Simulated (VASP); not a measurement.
# Si: MP2 pressure from two volumes

Si, Fd-3m (no. 227), 2 atoms in the cell. HF, MP2 total energies; PAW potentials Si_GW (PBE set).

k mesh of the Hartree-Fock energy: 6 × 6 × 6; Volumes (share of the given one): 0.97, 1.03; Algorithm: Laplace-transformed MP2.

## Input

INCAR.step1:
```
ISMEAR = 0
SIGMA = 0.01
EDIFF = 1E-7
PREC = Accurate
LASPH = T
LREAL = F
LCHARG = F
ENCUT = 300
GGA = PE
LWAVE = T
ALGO = Normal
```

INCAR.step2:
```
ISMEAR = 0
SIGMA = 0.01
EDIFF = 1E-6
PREC = Accurate
LASPH = T
LREAL = F
LCHARG = F
ENCUT = 300
GGA = PE
LHFCALC = T
AEXX = 1.0
ALDAC = 0.0
AGGAC = 0.0
HFRCUT = -1
PRECFOCK = Fast
ALGO = All
LWAVE = F
KPAR = 8
```

INCAR.step3:
```
ISMEAR = 0
SIGMA = 0.01
EDIFF = 1E-6
PREC = Accurate
LASPH = T
LREAL = F
LCHARG = F
ENCUT = 300
GGA = PE
LWAVE = T
ALGO = Normal
```

INCAR.step4:
```
ISMEAR = 0
SIGMA = 0.01
EDIFF = 1E-7
PREC = Accurate
LASPH = T
LREAL = F
LCHARG = F
ENCUT = 300
GGA = PE
LHFCALC = T
AEXX = 1.0
ALDAC = 0.0
AGGAC = 0.0
HFRCUT = -1
PRECFOCK = Fast
LORBITALREAL = T
ALGO = All
LWAVE = T
```

INCAR.step5, as INCAR.step4 but for:
```
- EDIFF = 1E-7
- ALGO = All
+ EDIFF = 1E-8
+ ALGO = Exact
+ NELM = 1
+ NBANDS = 464
```

INCAR.step6, as INCAR.step5 but for:
```
- HFRCUT = -1
- ALGO = Exact
- NELM = 1
- LWAVE = T
+ ALGO = ACFDTRK
+ NOMEGA = 8
+ LMP2LT = T
+ KPAR = 4
+ LWAVE = F
```

INCAR.step11:
```
ISMEAR = 0
SIGMA = 0.01
EDIFF = 1E-8
PREC = Accurate
LASPH = T
LREAL = F
LCHARG = F
ENCUT = 300
GGA = PE
LHFCALC = T
AEXX = 1.0
ALDAC = 0.0
AGGAC = 0.0
HFRCUT = -1
PRECFOCK = Fast
LORBITALREAL = T
ALGO = Exact
NELM = 1
NBANDS = 531
LWAVE = T
```

INCAR.step12, as INCAR.step11 but for:
```
- HFRCUT = -1
- ALGO = Exact
- NELM = 1
- NBANDS = 531
- LWAVE = T
+ ALGO = ACFDTRK
+ NOMEGA = 8
+ LMP2LT = T
+ KPAR = 4
+ NBANDS = 536
+ LWAVE = F
```

KPOINTS.step1:
```
Automatic mesh
0
Gamma
  6 6 6
  0 0 0
```

KPOINTS.step3:
```
Automatic mesh
0
Gamma
  2 2 2
  0 0 0
```

POSCAR.step1:
```
Si
1.0
    0.0000000000      2.6943558603      2.6943558603
    2.6943558603      0.0000000000      2.6943558603
    2.6943558603      2.6943558603      0.0000000000
Si
2
Direct
    0.5000000000      0.5000000000      0.5000000000
    0.7500000000      0.7500000000      0.7500000000
```

POSCAR.step7:
```
Si
1.0
    0.0000000000      2.7488019609      2.7488019609
    2.7488019609      0.0000000000      2.7488019609
    2.7488019609      2.7488019609      0.0000000000
Si
2
Direct
    0.5000000000      0.5000000000      0.5000000000
    0.7500000000      0.7500000000      0.7500000000
```

Commands (each step's output is kept before the next begins):
```
cat potpaw_PBE.64/Si_GW/POTCAR > POTCAR
cp INCAR.step1 INCAR
cp KPOINTS.step1 KPOINTS
cp POSCAR.step1 POSCAR
mpirun -np 8 vasp_std > vasp.out
cp INCAR.step2 INCAR
mpirun -np 8 vasp_std > vasp.out
rm WAVECAR CHG
cp INCAR.step3 INCAR
cp KPOINTS.step3 KPOINTS
mpirun -np 8 vasp_std > vasp.out
cp INCAR.step4 INCAR
mpirun -np 8 vasp_std > vasp.out
cp INCAR.step5 INCAR
mpirun -np 8 vasp_std > vasp.out
cp INCAR.step6 INCAR
mpirun -np 8 vasp_std > vasp.out
rm WAVECAR CHG
cp INCAR.step1 INCAR
cp KPOINTS.step1 KPOINTS
cp POSCAR.step7 POSCAR
mpirun -np 8 vasp_std > vasp.out
cp INCAR.step2 INCAR
mpirun -np 8 vasp_std > vasp.out
rm WAVECAR CHG
cp INCAR.step3 INCAR
cp KPOINTS.step3 KPOINTS
mpirun -np 8 vasp_std > vasp.out
cp INCAR.step4 INCAR
mpirun -np 8 vasp_std > vasp.out
cp INCAR.step11 INCAR
mpirun -np 8 vasp_std > vasp.out
cp INCAR.step12 INCAR
mpirun -np 8 vasp_std > vasp.out
```

## Result

- MP2 pressure (GPa): -0.6
- Pressure in Hartree-Fock (GPa): 3.4
- Volumes (Å³/atom): 19.560, 20.770
- Energy, smaller less larger volume (meV/atom): -4.4
- Pressure from correlation alone (GPa): -4.0

The pressure is the energy difference between the two volumes (0.97 and 1.03 of the given one) over their difference.

VASP 6.6.1 took 343 s on 8 cores (Intel Xeon Platinum 8259CL @ 2.50GHz (Skylake/Cascade Lake)), a shared host.
